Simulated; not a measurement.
Computed with an electronic-structure code, DFT PBE, scalar-relativistic, plane waves, PAW. Cutoff 420 eV, Γ-centred meshes of about 0.25 Å⁻¹ or finer for metals and 0.3 Å⁻¹ for insulators (2π included), Gaussian smearing. These runs have no spin polarisation.

These are static total energies at zero pressure.

Two relaxed structures of Hf3TiN3:

A. Space group P4/mmm (No. 123), tetragonal, a = 3.205 Å, c = 8.660 Å. Hf on a site of symmetry 4/mmm has 6 N at 2.21–2.27 Å and 12 Hf at 3.20–3.27 Å; around Hf on a site of symmetry 4mm lie 5 N at 2.27–2.36 Å, 4 Ti at 3.00 Å and 8 Hf at 3.20–3.27 Å; around Ti lie 2 N at 2.12 Å and 8 Hf at 3.00 Å; N on a site of symmetry 4/mmm has 6 Hf at 2.27–2.36 Å; N on a site of symmetry 4mm has 1 Ti at 2.12 Å and 5 Hf at 2.21–2.27 Å.

B. Space group Pm-3m (No. 221), cubic, a = 4.473 Å. Hf has 4 N at 2.24 Å, 4 Ti at 3.16 Å and 8 Hf at 3.16 Å; Ti is surrounded by 6 N at 2.24 Å and 12 Hf at 3.16 Å; around N lie 2 Ti at 2.24 Å and 4 Hf at 2.24 Å.

Task: Which form is favoured at zero pressure, and by what margin per atom?

Result: A is lower, by 132 meV/atom. A has space group P4/mmm (No. 123), 12.7 Å³/atom and no gap on its mesh; B has space group Pm-3m (No. 221), 12.8 Å³/atom and no gap. Counting N atoms around Hf and Ti (those within 1.25 times the shortest such distance or 1.15 times the sum of covalent radii; a slash parts the counts of unlike sites), A has Hf 5/6, Ti 2 and B has Hf 4, Ti 6. Both come from trial cells of a structure search.

Spin–orbit coupling, which can matter for Hf, is left out. Trial moments fell under 0.15 μB along the way in P4/mmm and Pm-3m; another start might hold them. With atoms moved at random, A came back. B had no clear such test and can be a saddle point.

Wall-clock times, where recorded: PBE cell relaxation (4 runs, 7 atoms), 54 s to 3.5 min each on one thread; PBE phonon run, 17 min on 3 threads. They ran on Arm Neoverse V2. Launch command of the longest: `dft run input.yaml --threads 3 --pin off --max-ram 7680MiB --backend cpu --events-out ev --progress --plain --runs-dir out`. This isn't a like-for-like benchmark. The hosts were shared with other jobs. The program was a development build.
